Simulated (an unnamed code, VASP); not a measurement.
# Two plane-wave programs on CsH

```
Cs H
1.0
     0.00000    3.49517    3.50811
     3.49517    0.00000    3.50811
     3.49517    3.49517    0.00000
Cs H
1 1
Direct
  0.00000 0.00000 0.00000
  0.25000 0.25000 0.25000
```

Change from the starting cell: uniaxial_z strain +0.4%.

Alike in both runs: task single point; functional r2SCAN; k mesh 6 × 6 × 6; no spin polarisation.

|  | VASP | unnamed code |
| --- | --- | --- |
| version | VASP 6.6.1 | unnamed code |
| potentials or method | VASP PAW PBE potentials, release 64 (Cs_sv, H) | plane waves, PAW |
| plane-wave cutoff (eV) | 520 | 500 |
| occupations | gaussian, width 0.01 eV | fixed |
| valence electrons in the cell | 10 | 10 |

|  | VASP | unnamed code | unnamed code less VASP |
| --- | --- | --- | --- |
| gap on the k mesh at the Fermi level (eV) | 3.15 | 3.15 | +0.003 |
| pressure (GPa) | 0.0 | 0.0 | 0.00 |

Caveats: the PAW data sets were made with another functional, which shifts forces and pressure a little (VASP); spin-orbit coupling is left out, which moves the levels of the heavy elements. A k mesh can miss the band edges.
